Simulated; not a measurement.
The guess for Y5F was proposed by analogy with related compounds (P-3m1, No. 164). Its size is a guess.

Space group P-3m1 (No. 164). a = 3.620 Å, b = 3.620 Å, c = 14.500 Å, α = 90.00°, β = 90.00°, γ = 120.00°
| atom | site | symmetry | x | y | z |
| --- | --- | --- | --- | --- | --- |
| Y | 2d | 3m. | 0.6667 | 0.3333 | 0.9090 |
| Y | 1b | -3m. | 0.0000 | 0.0000 | 0.5000 |
| Y | 2d | 3m. | 0.3333 | 0.6667 | 0.7040 |
| F | 1a | -3m. | 0.0000 | 0.0000 | 0.0000 |

Level of theory: DFT PBE, scalar-relativistic, plane waves, PAW. Cutoff 420 eV, Gaussian smearing, Γ-centred meshes. Cell and atoms relax first on a coarse mesh, the cell is then made exact in the group found at 0.06 to 0.08 Å, and last on a converged mesh; the steps can't lower the symmetry of their start. No spin polarisation.

A guess keeps its type if space group and coordination stay and the shape of the cell changes little (axis ratios within about 15 %, angles within 6°); the volume may change.

Task: Will the relaxed cell still be of the starting type?

Result: It keeps its type. The symmetry stays P-3m1 (No. 164). The volume per atom grows by 1.0 %, from 27.4 to 27.7 Å³. The shortest distance goes from 2.47 Å (Y–F) to 2.56 Å (Y–F). The ratio c/a of the conventional cell changes by a factor of 0.98. Counting neighbours within 15 % of an atom's shortest distance, the start has F 6, Y 3/12 and the end F 6, Y 3/12.

The last run used a 12×12×2 mesh (in the run's order of axes) for its 6-atom cell and Gaussian smearing of 0.10 eV. A structure relaxed within its symmetry needn't be a true minimum. Another cell of the same search, in P-1, lies 85 meV/atom lower, so this cell isn't the stable form at this level.

In counts of neighbours, a slash parts the counts of unlike sites.

Wall times, where recorded: PBE single point (2 runs, 6 atoms), 7.1 s each on one thread; PBE cell relaxation (3 runs, 6 to 24 atoms), 4.9 s to 2.4 min each on 1 to 4 threads. They ran on AMD EPYC 9R45 (Zen 5). Launch command of the longest: `dft run input.yaml --threads 4 --pin off --max-ram 10240MiB --backend cpu --events-out ev --progress --plain --runs-dir out`. This isn't a like-for-like benchmark. The hosts were shared, so the times are rough. The program was a development build.
